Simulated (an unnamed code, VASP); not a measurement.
# ZnO: VASP beside the unnamed code

```xyz
2
Lattice="3.2707 0.0000 0.0000 -1.6354 2.8325 0.0000 0.0000 0.0000 28.0000" Properties=species:S:1:pos:R:3 pbc="T T T"
Zn    0.0000    1.8884   14.0000
O     1.6354    0.9442   14.0000
```

The cell was built by a generator and needn't be a form met in nature.

Alike in both runs: functional PBE; dispersion D3(BJ); k mesh 9 × 9 × 1; occupations gaussian, width 0.02 eV; no spin polarisation.

The unnamed code relaxed the structure, and its values are those at the end. VASP's run is a single point on that final structure, the one shown.

|  | VASP | unnamed code |
| --- | --- | --- |
| version | VASP 6.6.1 | unnamed code |
| potentials or method | VASP PAW PBE potentials, release 64 (Zn, O) | scalar-relativistic, plane waves, PAW |
| plane-wave cutoff (eV) | 520 | 420 |
| valence electrons in the cell | 18 | 18 |

```csv
,VASP,unnamed code,unnamed code less VASP
gap on the k mesh at the Fermi level (eV),1.66,1.66,-0.002
least direct gap on the mesh (eV),1.66,1.66,-0.002
```

PBE gaps usually lie below the measured ones, often by a third to a half.
